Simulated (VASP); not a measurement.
YN, 12 atoms in the cell. The cell holds a slab with vacuum, 12 atoms: a = 3.441 Å, b = 3.441 Å, c = 26.166 Å, α = 90.00°, β = 90.00°, γ = 90.00°. The cell was built by a generator and needn't be a form met in nature.

```yaml
Program: VASP 6.6.1
Task: relaxation of the atoms
Functional: PBE
Dispersion: D3(BJ)
Potentials_or_basis: VASP PAW PBE potentials, release 64 (Y_sv, N)
Cutoff: 520 eV
k_mesh: 8 × 8 × 1
Occupations: gaussian, width 0.03 eV
Spin: no spin polarisation
Dipole_correction: yes
Further_INCAR_settings: ALGO = Normal; EDIFF = 1e-06; IBRION = 2; EDIFFG = -0.01; NSW = 90
```

Potentials or basis: VASP PAW PBE potentials, release 64 (Y_sv, N).

Command:

```console
$ cat potpaw_PBE.64/Y_sv/POTCAR potpaw_PBE.64/N/POTCAR > POTCAR
$ mpirun -np 4 vasp_std > vasp.out
```

Hardware: 4 MPI ranks on Intel(R) Xeon(R) Platinum 8559C (Emerald Rapids), with other jobs on the host.

**Question.** Estimate the wall time of this run.

**Answer.** Wall time 12 min on 4 MPI ranks on Intel(R) Xeon(R) Platinum 8559C (Emerald Rapids), on a shared host, peak memory 0.54 GiB a rank. Counts: scf iterations 119, k points 15, ion steps 14.
